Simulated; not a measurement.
**Structures of Ti$_{3}$C: which is lowest?**

Plane-wave DFT with scalar-relativistic PAW potentials, cutoff 420 eV, Γ-centred meshes chosen by cell and gap, Gaussian smearing with energies taken to zero width. Every cell was relaxed (cell and atoms) in a run of its own, within the symmetry of its start. Functional: PBE.

Relaxed structures (starts from databases or built by putting these elements on another compound's sites):
A. P6_3/mcm, 8 atoms in the computed cell, a = 5.159 Å, c = 5.094 Å; sites (symmetry × multiplicity) Ti m2m × 6, C -3.m × 2; start: built
B. P6/mmm, 4 atoms in the computed cell, a = 4.078 Å, c = 4.072 Å; sites (symmetry × multiplicity) Ti -6m2 × 2 + 6/mmm × 1, C 6/mmm × 1; start: built

**Question.** Rank them by energy. Could pressure change the order?

**Answer.**
```csv
structure,group,E − E(lowest) (meV/atom),V (Å³/atom),gap on mesh (eV)
A,P6_3/mcm,0.0,14.68,0.00
B,P6/mmm,495,14.66,0.00
```

A is lowest, 495 meV/atom under B. The two lowest differ in volume by under 3 %, too little for a first-order estimate of what pressure does to that pair (other pairs aren't weighed here); with rigid cells even 3 % in favour of the higher one would need about 180 GPa. Other structures may lie lower than all of these, and vibrations aren't counted.

Time and hardware: of two timed runs behind this (PBE cell relaxation; inputs of 4 to 8 atoms), the shorter took 78 s of wall time and the longer 2.9 min, on one thread of Intel Xeon Platinum 8259CL (Skylake/Cascade Lake). Launch command: `dft run input.yaml --threads 1 --pin off --max-ram 2560MiB --backend cpu --events-out ev --progress --plain --runs-dir out`. The hosts were shared, and the program was a development build.
